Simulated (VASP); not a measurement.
Input of a VASP 6.6.1 run:

Contents of POSCAR:

```
CuI2
1.0
    4.0870190000      0.0000000000      0.0000000000
   -2.0435100000      3.5394630000      0.0000000000
    0.0000000000      0.0000000000      6.7518420000
Cu I
1 2
Direct
    0.0000000000      0.0000000000      0.0000000000
    0.3333000000      0.6667000000      0.7576300000
    0.6667000000      0.3333000000      0.2423700000
```

Contents of INCAR.step1:

```
SYSTEM = CuI2
PREC = Accurate
ENCUT = 520
EDIFF = 1E-5
ISMEAR = -1
SIGMA = 0.0284
LREAL = .False.
LASPH = .True.
NELM = 100
ALGO = Normal
ISIF = 2
LWAVE = .True.
LCHARG = .False.
GGA = PE
NBANDS = 20
```

The input INCAR.step2:

```
SYSTEM = CuI2
PREC = Accurate
ENCUT = 520
EDIFF = 1E-6
ISMEAR = -1
SIGMA = 0.0284
LREAL = .False.
LASPH = .True.
NELM = 100
ALGO = Normal
ISIF = 2
LWAVE = .False.
LCHARG = .False.
GGA = PE
LHFCALC = .True.
HFSCREEN = 0.2079
PRECFOCK = Normal
ISTART = 1
NBANDS = 20
```

The input KPOINTS:

```
Automatic mesh
0
Gamma
  3 3 2
  0 0 0
```

Potentials or basis: VASP PAW PBE potentials, release 64 (Cu, I).

Command:

```sh
$ cat potpaw_PBE.64/Cu/POTCAR potpaw_PBE.64/I/POTCAR > POTCAR
$ cp INCAR.step1 INCAR
$ mpirun -np 1 vasp_std > vasp.out
$ cp INCAR.step2 INCAR
$ mpirun -np 1 vasp_std > vasp.out
```

(1) What does it give for the band gap on the k mesh?

(2) Estimate the largest force.

(3) Estimate the pressure.

Results:

(1) none (metal or under the smearing width).

(2) 0.448 eV/Å.

(3) -2.8 GPa.

Caveat: the k mesh is coarse (spacing up to 0.59 Å⁻¹), so the values aren't converged, least of all with exact exchange; the PAW data sets were made with another functional, which shifts forces and pressure a little; this functional lacks dispersion, which binds the layers, so the pressure and a relaxed spacing across them are unreliable; an odd number of electrons without spin polarisation forces a metal; a magnetic or distorted state may lie lower; the run has no spin polarisation.

Run time: the HSE06 single point behind this (3 atoms in its input) took 6.7 min of wall time on one MPI rank of Intel Xeon Platinum 8375C (Ice Lake). The host was shared with other jobs.
